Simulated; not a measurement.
The calculation used DFT PBE, scalar-relativistic, plane waves, PAW. All cells share a 420 eV cutoff and Γ-centred k meshes spaced about 0.3 Å⁻¹ or finer (0.25 for metals, 2π included). No spin polarisation.

Temperature and zero-point effects are left out.

Two relaxed structures of Ca₂Al₃O₃:

A.

```xyz
8
Lattice="3.1601 0.0000 0.0000 -1.5800 2.7367 0.0000 0.0000 0.0000 12.8170" Properties=species:S:1:pos:R:3 pbc="T T T"
Ca    0.0000    1.8245    1.4325
Ca    1.5800    0.9122   11.3844
Al    0.0000    1.8245    4.3473
Al    1.5800    0.9122    8.4696
Al    0.0000    0.0000    6.4085
O     1.5800    0.9122    3.0296
O     0.0000    1.8245    9.7874
O     0.0000    0.0000    0.0000
```

B.

```xyz
8
Lattice="5.0775 0.0000 0.0000 0.2309 5.8083 0.0000 2.5098 2.5802 5.0112" Properties=species:S:1:pos:R:3 pbc="T T T"
Ca    0.9686    5.5070    1.1403
Ca    3.1781    2.3558    0.3274
Al    3.1611    6.4513    3.2006
Al    5.3807    2.1348    3.7198
Al    2.8577    3.6440    3.2697
O     6.8152    2.9255    4.5532
O     4.3095    3.5188    4.3299
O     4.4579    6.6931    4.5152
```

Question: Which is lower in energy, and by how much?

Answer: B is lower, by 114 meV/atom. A has space group P-3m1 (No. 164), 13.9 Å³/atom and no gap on its mesh; B has space group P1 (No. 1), 18.5 Å³/atom and no gap. Counting O atoms around Al and Ca (those within 1.25 times the shortest such distance or 1.15 times the sum of covalent radii, 1.27 where that leaves under three; the shortest distance is added where it exceeds 1.18 times the sum of covalent radii; a slash parts the counts of unlike sites), A has Ca 6, Al 3 from 2.3 Å/6 from 3.8 Å and B has Ca 3, Al 1/2/3. The lower one is the more open, so pressure narrows the difference. Both come from trial cells of a structure search, whose lowest cell (P4/nmm, 15.0 Å³/atom) lies 283 meV/atom below the lower of the two.

In P-3m1, P1 an odd number of electrons in the primitive cell allows no gap without spin; a larger cell or a magnetic state could open one. Trial moments fell under 0.15 μB along the way in P-3m1 and P1; another start might hold them. Cells relaxed within their symmetry can be saddle points. Some candidate types were left out of the draw beforehand, so a known form may be missing.

Wall time of the runs, where recorded: PBE single point (4 runs, 8 atoms), 13 to 85 s each; PBE cell relaxation (3 runs, 8 to 16 atoms), 1.9 to 11 min each. They ran on one thread of Arm Neoverse V1. Launch command: `dft run input.yaml --threads 1 --pin off --max-ram 2560MiB --backend cpu --events-out ev --progress --plain --runs-dir out`. Each time covers all that its run computed. The hosts were shared, and the program was a development build.
